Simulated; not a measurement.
## Si started on an As site in zincblende BAs, 64 atoms, charge +1

Computed with an electronic-structure code, DFT, PBEsol, PAW, plane waves.

Command:

```sh
dft run in.yaml --threads 8 --pin off --max-ram 118750MiB --runs-dir r --events-out ev --progress --plain --backend cuda --devices 0, --max-vram 170GiB
```

The input less its lattice and atoms:

```yaml
crystal:
  symmetry: { detect: false }
kpoints:
  mp_grid: { grid: [1, 1, 1], shift: [0.25, 0.25, 0.25] }
hamiltonian:
  xc: pbesol
total_charge: 1
scf:
  occupations: { method: fermi_dirac, width: 0.01 }
relax:
  f_tol: 0.03
  max_steps: 80
  escape_saddle: false
  adjacent_minimum: "off"
output:
  forces: true
  eigenvalues: true
  populations: true
  charged_corrections: { epsilon: 9.8 }
```

Start:

```
B As Si
1.0
     9.53576    0.00000    0.00000
     0.00000    9.53576    0.00000
     0.00000    0.00000    9.53576
B As Si
32 31 1
Cartesian
  9.5129 0.0088 0.0432
  0.0143 0.0053 4.7475
  0.0096 4.7541 0.0289
  9.5200 4.7554 4.7639
  4.7696 9.5314 9.5142
  4.7656 0.0025 4.7771
  4.7211 4.7442 0.0201
  4.7946 4.7857 4.7743
  2.4222 2.4156 0.0183
  2.3667 2.4087 4.7768
  2.3452 7.1423 9.5304
  2.3884 7.1471 4.8056
  7.1498 2.3819 9.5137
  7.1383 2.4079 4.7703
  7.1707 7.1694 9.5031
  7.1535 7.1411 4.7784
  2.3732 0.0081 2.4012
  2.3840 9.5314 7.1328
  2.3610 4.7512 2.4014
  2.4010 4.7581 7.1292
  7.1532 0.0309 2.3873
  7.1788 9.5354 7.1594
  7.1410 4.7748 2.3878
  7.1924 4.7379 7.1682
  9.5305 2.3701 2.3790
  0.0291 2.3961 7.1668
  9.4871 7.1688 2.3864
  9.4815 7.1572 7.0789
  4.7302 2.3576 2.3755
  4.7407 2.3799 7.1462
  4.7624 7.1545 2.4035
  4.7739 7.1660 7.1367
  1.1990 1.2144 1.1862
  1.1622 1.1711 5.9466
  1.1796 5.9880 1.1756
  1.1830 5.9508 5.9276
  5.9677 1.2069 1.1914
  5.9573 1.1853 5.9862
  5.9244 5.9410 1.1839
  3.5698 3.6114 1.1860
  3.6147 3.5632 5.9805
  3.5659 8.3389 1.1928
  3.5526 8.3275 5.9784
  8.3470 3.6084 1.1897
  8.3840 3.5920 5.9561
  8.3486 8.3404 1.2190
  8.3506 8.3274 5.9423
  3.5726 1.1859 3.5819
  3.5991 1.1787 8.3698
  3.5918 5.9221 3.5867
  3.5857 5.9634 8.3581
  8.3777 1.2066 3.5676
  8.3031 1.1919 8.3476
  8.3373 5.9599 3.5490
  8.3233 5.9551 8.3315
  1.1721 3.5867 3.5972
  1.1661 3.5838 8.3325
  1.1817 8.3583 3.6008
  1.1982 8.3902 8.3379
  5.9557 3.5698 3.5868
  5.9578 3.5835 8.3489
  5.9665 8.3423 3.5821
  5.9382 8.3360 8.3667
  5.9480 5.9226 5.9810
```

Steps:

| step | energy less the first (eV) | largest force component (eV/Å) |
| --- | --- | --- |
| start | 0.000 | 1.141 |
| 1 | -0.582 | 0.455 |
| 2 | -0.715 | 0.214 |
| 3 | -0.742 | 0.174 |
| 4 | -0.757 | 0.041 |
| 5 | -0.758 | 0.016 |

A structure on the way, about -0.71 eV from the start:

```xyz
64
Lattice="9.5358 0.0000 0.0000 0.0000 9.5358 0.0000 0.0000 0.0000 9.5358" Properties=species:S:1:pos:R:3 pbc="T T T"
B     9.5349    0.0035    0.0023
B     0.0011    0.0066    4.7719
B     9.5348    4.7764    0.0005
B     9.5349    4.7730    4.7691
B     4.7715    0.0034    0.0016
B     4.7683    0.0024    4.7704
B     4.7665    4.7712    9.5349
B     4.7855    4.7905    4.7885
B     2.3863    2.3910    0.0026
B     2.3862    2.3904    4.7758
B     2.3818    7.1557    0.0002
B     2.3874    7.1555    4.7708
B     7.1511    2.3876    9.5354
B     7.1497    2.3936    4.7689
B     7.1478    7.1528    9.5314
B     7.1399    7.1460    4.7825
B     2.3871    0.0061    2.3882
B     2.3815    0.0032    7.1534
B     2.3863    4.7780    2.3886
B     2.3863    4.7712    7.1509
B     7.1531    0.0051    2.3860
B     7.1492    9.5347    7.1538
B     7.1497    4.7731    2.3887
B     7.1369    4.7898    7.1350
B     0.0017    2.3919    2.3854
B     9.5354    2.3881    7.1537
B     9.5353    7.1570    2.3836
B     9.5273    7.1533    7.1497
B     4.7739    2.3897    2.3882
B     4.7655    2.3906    7.1520
B     4.7669    7.1528    2.3902
B     4.7817    7.1427    7.1366
As    1.1859    1.1875    1.1954
As    1.1875    1.1923    5.9590
As    1.1858    5.9520    1.1977
As    1.1832    5.9584    5.9620
As    5.9480    1.1898    1.1951
As    5.9538    1.1920    5.9624
As    5.9527    5.9582    1.1925
As    3.5717    3.5748    1.2007
As    3.5789    3.5844    5.9539
As    3.5700    8.3382    1.1927
As    3.5758    8.3327    5.9674
As    8.3342    3.5752    1.1930
As    8.3306    3.5809    5.9670
As    8.3314    8.3376    1.1938
As    8.3295    8.3371    5.9522
As    3.5722    1.1923    3.5815
As    3.5690    1.1879    8.3441
As    3.5805    5.9514    3.5911
As    3.5752    5.9596    8.3389
As    8.3354    1.1917    3.5795
As    8.3353    1.1897    8.3431
As    8.3278    5.9589    3.5866
As    8.3267    5.9489    8.3362
As    1.1883    3.5736    3.5820
As    1.1858    3.5750    8.3453
As    1.1853    8.3400    3.5809
As    1.1807    8.3371    8.3422
As    5.9478    3.5846    3.5871
As    5.9530    3.5803    8.3366
As    5.9540    8.3320    3.5869
As    5.9448    8.3343    8.3361
Si    5.9532    5.9559    5.9649
```

End:

```xyz
64
Lattice="9.5358 0.0000 0.0000 0.0000 9.5358 0.0000 0.0000 0.0000 9.5358" Properties=species:S:1:pos:R:3 pbc="T T T"
B     9.5356    0.0049    9.5333
B     0.0019    0.0070    4.7678
B     0.0013    4.7775    9.5312
B     0.0019    4.7709    4.7659
B     4.7726    0.0064    9.5311
B     4.7659    0.0071    4.7658
B     4.7718    4.7766    9.5259
B     4.7911    4.7959    4.7830
B     2.3874    2.3923    9.5326
B     2.3853    2.3903    4.7700
B     2.3869    7.1591    9.5292
B     2.3883    7.1563    4.7654
B     7.1539    2.3917    9.5293
B     7.1513    2.3933    4.7655
B     7.1484    7.1534    9.5269
B     7.1484    7.1537    4.7759
B     2.3864    0.0060    2.3820
B     2.3818    0.0087    7.1465
B     2.3882    4.7785    2.3834
B     2.3897    4.7733    7.1466
B     7.1541    0.0070    2.3810
B     7.1499    0.0028    7.1495
B     7.1487    4.7710    2.3843
B     7.1504    4.7923    7.1222
B     0.0007    2.3914    2.3821
B     0.0037    2.3866    7.1463
B     0.0020    7.1593    2.3813
B     9.5335    7.1548    7.1497
B     4.7737    2.3931    2.3832
B     4.7684    2.3947    7.1464
B     4.7661    7.1537    2.3841
B     4.7877    7.1556    7.1221
As    1.1823    1.1873    1.1995
As    1.1860    1.1907    5.9661
As    1.1840    5.9502    1.2007
As    1.1832    5.9569    5.9667
As    5.9457    1.1889    1.2008
As    5.9521    1.1878    5.9667
As    5.9525    5.9572    1.1995
As    3.5700    3.5745    1.1991
As    3.5766    3.5812    5.9573
As    3.5699    8.3386    1.1988
As    3.5685    8.3367    5.9749
As    8.3336    3.5743    1.1988
As    8.3318    3.5729    5.9750
As    8.3293    8.3342    1.1992
As    8.3262    8.3307    5.9632
As    3.5678    1.1923    3.5840
As    3.5686    1.1885    8.3490
As    3.5759    5.9494    3.5930
As    3.5750    5.9589    8.3400
As    8.3331    1.1869    3.5862
As    8.3340    1.1870    8.3491
As    8.3218    5.9517    3.5977
As    8.3273    5.9482    8.3424
As    1.1872    3.5725    3.5840
As    1.1837    3.5731    8.3490
As    1.1821    8.3380    3.5862
As    1.1824    8.3388    8.3489
As    5.9446    3.5804    3.5930
As    5.9544    3.5793    8.3401
As    5.9469    8.3267    3.5973
As    5.9435    8.3321    8.3425
Si    5.9393    5.9439    5.9785
```

Self-consistency was reached.

Time: 5.2 s of wall time on one NVIDIA GB200 with 8 processor threads, on a host shared with other runs; peak host memory 1.9 GiB.

How much energy did the relaxation gain, and which atom moved most?

0.76 eV in 5 steps, from a start with small random displacements; atom 28 (B) moved 0.09 Å, the median atom 0.03 Å (drift of the whole cell removed).

The run had no spin, and a state with a moment may lie lower. The one k point has no symmetry partners, which can distort the end along one axis.
